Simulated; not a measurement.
Theory: DFT PBE, scalar-relativistic, plane waves, PAW. All cells share a 420 eV cutoff and Γ-centred k meshes spaced about 0.3 Å⁻¹ or finer (0.25 for metals, 2π included). No spin polarisation.

All energies are static (0 K, no zero-point motion).

Two forms of LuF were relaxed alike.

1.

Space group R-3m:H (No. 166). a = 3.495 Å, b = 3.495 Å, c = 24.914 Å, α = 90.00°, β = 90.00°, γ = 120.00°
| atom | site | symmetry | x | y | z |
| --- | --- | --- | --- | --- | --- |
| Lu | 6c | 3m | 0.3333 | 0.6667 | 0.7787 |
| F | 6c | 3m | 0.6667 | 0.3333 | 0.7306 |

2.

Space group Pmmn:1 (No. 59). a = 3.666 Å, b = 5.105 Å, c = 7.868 Å, α = 90.00°, β = 90.00°, γ = 90.00°
| atom | site | symmetry | x | y | z |
| --- | --- | --- | --- | --- | --- |
| Lu | 2a | mm2 | 0.0000 | 0.0000 | 0.8307 |
| Lu | 2a | mm2 | 0.0000 | 0.0000 | 0.3991 |
| F | 4e | m.. | 0.0000 | 0.2491 | 0.1182 |

Problem. Which would you expect to be lower, and how large is the difference?

Solution. Cell 2 is lower, by 122 meV/atom. Cell 1 has space group R-3m (No. 166), 22.0 Å³/atom and no gap on its mesh; cell 2 has space group Pmmn (No. 59), 18.4 Å³/atom and no gap. Counting F atoms around Lu (those within 1.25 times the shortest such distance or 1.15 times the sum of covalent radii, 1.27 where that leaves under three; a plus sign parts nearer from farther groups; a slash parts the counts of unlike sites), cell 1 has Lu 3 and cell 2 has Lu 2/4+2. In cell 1, around Lu lie 3 F at 2.35 Å; F is surrounded by 3 Lu at 2.35 Å. In cell 2, around Lu on its first site lie 4 F at 2.27 Å and 2 F at 2.59 Å; Lu on its second site has 2 F at 2.55 Å; F has 2 Lu at 2.27 Å, 4 F at 2.54–2.61 Å and 2 Lu at 2.55–2.59 Å. Both come from trial cells of a structure search.

A magnetic state wasn't ruled out in cells without spin, among them R-3m. Cells relaxed within their symmetry can be saddle points.

Wall-clock times, where recorded: PBE cell relaxation (2 runs, 4 to 8 atoms), 2.6 to 19 min each on one thread; PBE phonon run, 22 min on 3 threads. They ran on Intel Xeon at 2.5 GHz (Skylake/Cascade Lake). Launch command of the longest: `dft run input.yaml --threads 3 --pin off --max-ram 7680MiB --backend cpu --events-out ev --progress --plain --runs-dir out`. This isn't a like-for-like benchmark. The hosts were shared with other jobs. The program was a development build.
